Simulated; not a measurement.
Relaxed sheet of BAsCl2 (a trial structure of the chair type), cell area A = 10.622 Å²:

```yaml
crystal:
  lattice:
    - [3.50219, 0.00000, 0.00000]
    - [-1.75110, 3.03299, 0.00000]
    - [0.00000, 0.00000, 33.29333]
  periodic: [true, true, false]
  atoms:
    - { symbol: B, position: [0.33333, 0.66667, 0.49025] }
    - { symbol: As, position: [0.66667, 0.33333, 0.47102] }
    - { symbol: Cl, position: [0.33333, 0.66667, 0.54460] }
    - { symbol: Cl, position: [0.66667, 0.33333, 0.40593] }
```

Method: DFT PBE+D3(BJ), scalar-relativistic, plane waves, PAW. Plane waves to 420 eV, a k mesh through Γ of 9×9×1 on the computed 4-atom cell and Gaussian smearing (0.02 eV); no spin polarisation. No periodic images along c.

Under biaxial strain, atoms relaxed, stress positive in compression; ΔE is the free energy at this smearing, of which the stress is the derivative:

| strain (%) | σxx (N/m) | σyy (N/m) | ΔE (meV/cell) | thickness (Å) |
| --- | --- | --- | --- | --- |
| -2 | 2.419 | 2.419 | 30.44 | 4.623 |
| +2 | -1.886 | -1.886 | 26.38 | 4.611 |

Question: Which in-plane elastic constants follow from the stresses?

Answer: With εxx = εyy = ε the tension along x is (C11 + C12)ε. The central difference gives C11 + C12 = (2.419 − (-1.886))/0.04 = 107.6 N/m and C22 + C12 = 107.6 N/m. The layer modulus for a change of area, (C11 + C22 + 2C12)/4, is 53.8 N/m.

Question: Do the energies agree?

Answer: The second difference [ΔE(−ε) + ΔE(+ε)]/(A·ε²) = (30.44 + 26.38) meV/(10.622 Å² × 0.0004) × 16.02 N/m per eV/Å² = 214.2 N/m should equal C11 + C22 + 2C12 = 215.2 N/m; they differ by 0.5 %, so the two routes agree. The stress in compression and in tension differ in size because of the third-order constants.

Question: The unstrained thickness between the outer atoms is 4.616 Å. How does it respond?

Answer: d ln t/dε = (4.611 − 4.623)/(4.616 × 0.04) = -0.06: the sheet thins as it is stretched, as its bonds turn towards the plane.

Question: The gap on the k mesh is 1.623 eV at −2 %, 1.658 eV unstrained and 1.587 eV at +2 %. What is its slope?

Answer: On the stretched side -35 meV a percent, on the compressed side 17 meV a percent. The slopes differ, though both band edges stay at the same k points of the mesh: the gap curves with strain, or bands of different character cross there.

Wall-clock times with 4 atoms in the input, where recorded: PBE+D3(BJ) cell relaxation, 23 s; PBE+D3(BJ) relaxation (5 runs), 46 to 77 s each. They ran on one thread (processor not recorded). This isn't a like-for-like benchmark. The program was a development build.
